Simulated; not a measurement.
**Two states of Mn2Ge2PtO6**

```xyz
11
Lattice="5.3022 0.0192 -0.0163 -2.6345 4.5069 0.0455 -2.6611 1.5370 5.0717" Properties=species:S:1:pos:R:3 pbc="T T T"
Mn    0.1308    3.0158    0.4649
Mn    0.0736    2.8349    4.7090
Ge   -2.6934    4.5350    2.3137
Ge    2.6768    1.4960    2.6253
O    -1.2453    4.6286    3.7644
O    -1.0721    1.3999    3.6568
O     1.9000    2.8810    3.8387
O     1.1468    1.4712    1.4993
O     0.9041    4.8223    1.3931
O    -1.9278    2.8916    1.3685
Pt   -0.1469    5.8455    4.8865
```

Single point with PBE. Cutoff 420 eV, PAW datasets, 4×4×4 (shifted by 0, 0.5, 0.5 steps) k mesh, fermi-dirac filling (width 0.1 eV). The cell carries a charge of +2 e on a uniform background.

State A: Mn1 up, Mn2 up (collinear spin). State B: Mn1 down, Mn2 up (collinear spin).

Q: Which state is lower, and how do they differ?

A: State B is lower by 10.8 meV an atom at zero smearing.

```csv
state,free energy (meV/atom),largest moment in a small sphere (μB),net moment (μB/cell),gap on mesh (eV),pressure (GPa),largest force (eV/Å)
A,10.8,4.01,9.11,metal,n/a,6.37
B,0.0,3.99,0.29,metal,n/a,6.45
```

Origin: a cell with a point defect, so it need not be a known compound. Caveats: semilocal functionals often miss the gap of such magnets; the k mesh is coarse if the cell is a metal; atoms or cell far from equilibrium; charged cell with a uniform background.

Time and hardware: of two timed runs behind this (inputs of 11 atoms), the shorter took 53 s of wall time and the longer 55 s, on 2 threads (processor not recorded). The program was a development build.
